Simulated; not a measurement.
**Is this Cd2HgTe3 stable against decomposition?**

Theory: DFT PBE, scalar-relativistic, plane waves, PAW. Settings: cutoff 420 eV, Γ-centred meshes spaced at most about 0.3 Å⁻¹, and about 0.25 Å⁻¹ or finer for metals (2π included), Gaussian smearing. No spin polarisation.

The zero of energy is the elements' standard structures at the same level; no fitted shifts are applied. The references include crystalline Hg.

These are static total energies at zero pressure. For metals, differences of a few meV/atom aren't resolved. These runs have no spin–orbit coupling, which can matter for Hg and Te. The reference form of Te is held partly by dispersion forces, which this level lacks.

The competitors are the elements and 10 reference phases of this chemical system (from databases or known types, among them Cd2Hg, Cd3Hg, CdHg, CdHg2, CdHg3, CdHgTe2, CdTe, CdTe2), relaxed at the same level; other known phases may be missing.

The candidate was reached from: Cd and Hg ordered on zinc blende sites.

```cif
data_structure
_symmetry_space_group_name_H-M 'P 1'
_symmetry_Int_Tables_number 1
_cell_length_a 4.6900
_cell_length_b 4.6900
_cell_length_c 11.4735
_cell_angle_alpha 90.000
_cell_angle_beta 90.000
_cell_angle_gamma 120.000
_cell_volume 218.56
loop_
_atom_site_label
_atom_site_type_symbol
_atom_site_fract_x
_atom_site_fract_y
_atom_site_fract_z
_atom_site_occupancy
Cd1 Cd 0.00000 0.00000 0.00056 1
Cd2 Cd 0.66667 0.33333 0.33337 1
Hg1 Hg 0.33333 0.66667 0.66666 1
Te1 Te 0.00000 0.00000 0.75068 1
Te2 Te 0.33333 0.66667 0.41564 1
Te3 Te 0.66667 0.33333 0.08309 1
```

The lowest competing mixture at this composition:

```csv
phase,space group,source,share of atoms,ΔE_f (eV/atom)
CdTe,F-43m (No. 216),COD,0.6667,-0.464
HgTe,F-43m (No. 216),Materials Project,0.3333,-0.175
```

Question: What are the hull's energy here, the candidate's formation energy and its margin?

Answer: The hull lies at -0.368 eV/atom, the weighted sum of the last column. The candidate has -0.366 eV/atom, which is level with it within the noise. The candidate matches no cell in the subsets of the Crystallography Open Database and the Materials Project at hand. Checks: phonons real on a 2×2×1 q mesh, imaginary between its points (to 6i cm⁻¹, which can come from the interpolation).
